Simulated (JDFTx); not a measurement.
Runs of JDFTx 1.7.0 (patched build) on CuO. It takes space group Pm-3m (No. 221, cubic). The conventional cell has a = 2.553 Å, b = 2.553 Å, c = 2.553 Å, α = 90.00°, β = 90.00°, γ = 90.00°. Cu (site symmetry m-3m) has 8 O at 2.21 Å as nearest neighbours. O (site symmetry m-3m) has 8 Cu at 2.21 Å as nearest neighbours. Measurements of this composition are mostly on another form, of space group No. 15.

| level | gap on the mesh (eV) | pressure (GPa) | relaxed volume (Å³/atom) |
| --- | --- | --- | --- |
| PBE | none | 0.0 | 9.16 |
| SCAN | none | 0.0 | 8.76 |
| TPSS | none | 0.0 | (b) |
| RPBE | none | 0.0 | (a) |
| BLYP | none | 0.0 | 9.59 |

Alike in all rows: task relaxation of cell and atoms; potentials or basis SG15-PBE-1.2 with smoothed tails; no spin polarisation; cell relaxed; k mesh 5 × 5 × 5; cutoff (eV) 1361; smearing fermi-dirac 0.05 eV; the mesh is coarse, so values aren't converged.

Q: Fill in the values left out.

A: (a) 9.50; (b) 8.85.

Caveats: all runs use coarse meshes; an odd number of electrons without spin polarisation forces a metal; a magnetic or distorted state may lie lower; the run has no spin polarisation; semilocal functionals often make such compounds metallic where correlation or magnetic order opens a gap, which also shifts bond lengths; the plane waves are those of the starting cell, so after so large a change of volume the result is rough (some runs); the potentials were made for another functional, which shifts forces and pressure (some runs).

A gap of «none» marks a metal or a gap under the smearing width.

Wall time of the runs with 2 atoms in the input: PBE cell relaxation, 29 s; RPBE cell relaxation, 31 s; BLYP cell relaxation, 31 s; TPSS cell relaxation, 72 s; SCAN cell relaxation, 94 s. They ran on one thread of Intel Xeon 6975P-C (Granite Rapids). Launch command: `jdftx -c 1 -i CuO.in -o CuO.out`. The times give a sense of scale, and aren't a controlled comparison. The hosts were shared, so the times are rough.
